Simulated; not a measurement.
## Structure relaxation of Cd2Hg

These are results of an electronic-structure code, DFT PBE, scalar-relativistic, plane waves, PAW, not measurements. Cutoff 420 eV, Γ-centred k mesh, Gaussian smearing, no spin polarisation in the final step.

Cd2Hg was placed on the cubic Laves (C15) structure type (Fd-3m, No. 227), with Hg in place of Mg, Cd in place of Cu, at a guessed volume.

```xyz
6
Lattice="0.0000 4.1143 4.1143 4.1143 0.0000 4.1143 4.1143 4.1143 0.0000" Properties=species:S:1:pos:R:3 pbc="T T T"
Cd    5.1429    5.1429    5.1429
Cd    5.1429    3.0858    3.0858
Cd    3.0858    3.0858    5.1429
Cd    3.0858    5.1429    3.0858
Hg    0.0000    0.0000    0.0000
Hg    2.0572    2.0572    2.0572
```

Cell and atoms relax at zero pressure; the relaxation can't lower the symmetry of the start.

The zero of energy is the elements' standard structures at the same level; no fitted shifts are applied.

**Question.** Describe the relaxed structure.

**Answer.** It keeps Fd-3m (No. 227). The result has the cubic Laves (C15) structure. Conventional cell: a = 8.482 Å. Cd is coordinated by 6 Cd at 3.00 Å and 6 Hg at 3.52 Å; around Hg lie 12 Cd at 3.52 Å and 4 Hg at 3.67 Å.

```cif
data_structure
_symmetry_space_group_name_H-M 'Fd-3m:1'
_symmetry_Int_Tables_number 227
_cell_length_a 8.4818
_cell_length_b 8.4818
_cell_length_c 8.4818
_cell_angle_alpha 90.000
_cell_angle_beta 90.000
_cell_angle_gamma 90.000
_cell_volume 610.18
loop_
_atom_site_label
_atom_site_type_symbol
_atom_site_symmetry_multiplicity
_atom_site_Wyckoff_symbol
_atom_site_fract_x
_atom_site_fract_y
_atom_site_fract_z
_atom_site_occupancy
Cd1 Cd 16 d 0.12500 0.62500 0.12500 1
Hg1 Hg 8 a 0.50000 0.00000 0.50000 1
```

**Question.** What are its volume, energy, density and gap?

**Answer.** The volume per atom is 25.42 Å³ and the density is 9.26 g/cm³. The energy over the elements is 0.07 eV/atom. The gap on the 8×8×8 mesh is 0 eV (a metal).

The final run used a 8×8×8 mesh on its 6-atom cell and 0.10 eV smearing. For metals, differences of a few meV/atom aren't resolved. Spin–orbit coupling is left out. Symmetry constrained the relaxation, so the result can be a saddle point.

Cost: 3 runs of about 2.1 core-minutes in all, on Arm Neoverse V1 (shared hosts).